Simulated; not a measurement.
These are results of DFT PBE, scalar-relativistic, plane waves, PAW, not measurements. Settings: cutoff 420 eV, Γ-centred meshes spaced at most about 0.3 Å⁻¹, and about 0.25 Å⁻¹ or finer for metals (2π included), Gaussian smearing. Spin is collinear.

Temperature and zero-point effects are left out.

Compare these two cells of RuBrF₃, each relaxed at this level.

1. (parallel moments up to 1.1 μB) Space group Immm (No. 71), orthorhombic, a = 3.844 Å, b = 5.018 Å, c = 9.325 Å. Ru has 4 F at 2.24 Å and 2 Br at 2.51 Å; Br has 2 F at 1.92 Å and 2 Ru at 2.51 Å; F on a site of symmetry mm2 is surrounded by 2 Ru at 2.24 Å, 1 F at 2.31 Å and 2 F at 2.76 Å; around F on a site of symmetry mmm lie 2 Br at 1.92 Å and 4 F at 2.76 Å.

2. (parallel moments up to 3.0 μB) Space group Pm-3m (No. 221), cubic, a = 4.556 Å. Ru has 12 F at 3.22 Å (long against covalent radii, as for large ions); Br has 6 F at 2.28 Å; around F lie 2 Br at 2.28 Å, 4 Ru at 3.22 Å and 8 F at 3.22 Å.

Task: Which would you expect to be lower, and how large is the difference?

Result: Cell 1 is lower, by 0.92 eV/atom. Cell 1 has space group Immm (No. 71), 18.0 Å³/atom and no gap on its mesh; cell 2 has the cubic perovskite type, space group Pm-3m (No. 221), 18.9 Å³/atom and no gap. The shortest distance is 1.92 Å (Br–F) in cell 1 and 2.28 Å (Br–F) in cell 2. Both come from invented guesses. The lowest form computed isn't among them: it has the cubic perovskite type, space group Pm-3m (No. 221), 14.7 Å³/atom and lies 194 meV/atom below the best shown. The two hold different spin states, and a Hubbard U can change their order.

Weakly bound directions are ill-defined at this level, which has no dispersion term (Immm), and this can change margins and order among such cells. The magnetic state reached may not be the lowest. Cells relaxed within their symmetry can be saddle points. Some types were kept out of the candidates beforehand, so the set may lack a known form.
